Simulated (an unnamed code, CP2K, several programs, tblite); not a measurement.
Energy against volume for MgHgSe2 as one 4-atom ordering (R3m) on the zincblende lattice, at fixed shape and fractional coordinates, computed by several methods (PBE and r2SCAN, where shown, with plane waves in the unnamed code); the cell shown is that of r2SCAN. With free coordinates or axes held, a curve is too stiff, and on another method's shape its minimum isn't the method's own volume. The symmetry is R3m (No. 160, trigonal); conventional cell a = 4.304 Å, c = 20.856 Å, 27.88 Å³ an atom. Around Mg lie 4 Se at 2.58–2.59 Å; around Hg lie 4 Se at 2.66–2.67 Å; around Se lie 3 Mg at 2.59 Å and 1 Hg at 2.67 Å; around Se lie 1 Mg at 2.58 Å and 3 Hg at 2.66 Å. The cell comes from a prototype generator: it can be a known phase or a hypothetical one. Spin polarisation is off. Energies count from each curve's lowest point; fits are third-order Birch-Murnaghan.

```cif
data_structure
_symmetry_space_group_name_H-M 'P 1'
_symmetry_Int_Tables_number 1
_cell_length_a 7.3828
_cell_length_b 7.3828
_cell_length_c 7.3828
_cell_angle_alpha 33.891
_cell_angle_beta 33.891
_cell_angle_gamma 33.891
_cell_volume 111.51
loop_
_atom_site_label
_atom_site_type_symbol
_atom_site_fract_x
_atom_site_fract_y
_atom_site_fract_z
_atom_site_occupancy
Mg1 Mg 0.00210 0.00210 0.00210 1
Hg1 Hg 0.49894 0.49894 0.49894 1
Se1 Se 0.37070 0.37070 0.37070 1
Se2 Se 0.87826 0.87826 0.87826 1
```

PBE/DZVP (CP2K), on the shape of the cell shown:
```
V (Å³/atom)  E (meV/atom)
     24.532        150.92
     26.205         58.43
     27.877         12.46
     29.550          0.00
     31.222          6.22
```
The points scatter about the fit by more than 0.3 meV an atom, so no fit is quoted.

Q: GFN2-xTB (tblite), on the shape of the cell shown, as a cluster of 108 atoms at the zone centre, gives

| V (Å³/atom) | E (meV/atom) |
| --- | --- |
| 24.532 | 88.30 |
| 26.205 | 35.33 |
| 27.877 | 8.72 |
| 29.550 | 0.00 |
| 31.222 | 4.10 |

What equilibrium volume and bulk modulus follow?

A: V₀ = 29.76 Å³ an atom and B₀ = 20 GPa.

Q: PBE, on the shape of its own relaxed cell, gives

| V (Å³/atom) | E (meV/atom) |
| --- | --- |
| 26.999 | 16.17 |
| 27.860 | 3.87 |
| 28.722 | 0.00 |
| 29.584 | 3.26 |
| 30.445 | 12.53 |

What equilibrium volume and bulk modulus follow?

A: V₀ = 28.73 Å³ an atom and B₀ = 44 GPa.

light PBE (260 eV and a coarse mesh), on the shape of the cell shown:
```
V (Å³/atom)  E (meV/atom)
     25.647         69.31
     26.762         21.36
     27.877          3.47
     28.992          0.00
     30.107          6.68
     31.222         23.35
```
The points scatter about the fit by more than 0.3 meV an atom, since at so low a cutoff the number of plane waves jumps with the volume, so no fit is quoted.

GFN1-xTB (tblite), on the shape of the cell shown, as a cluster of 108 atoms at the zone centre:
```tsv
V (Å³/atom)	E (meV/atom)
24.532	29.13
26.205	0.00
27.877	0.73
29.550	23.08
31.222	61.48
```
This method gives a far smaller gap than DFT in a full basis, or none.
V₀ = 26.98 Å³ an atom and B₀ = 39 GPa.

Spin-orbit coupling is left out; in compounds of Pb, Bi, Tl or Hg it can lower a gap by up to about 1 eV, split its edges or invert the bands.

Wall times, where recorded: PBE single point in the unnamed code (11 runs, 4 atoms), 1.1 to 5.7 s each on 2 threads. They ran on Arm Neoverse V2. The hosts were shared with other jobs. The unnamed code was a development build.
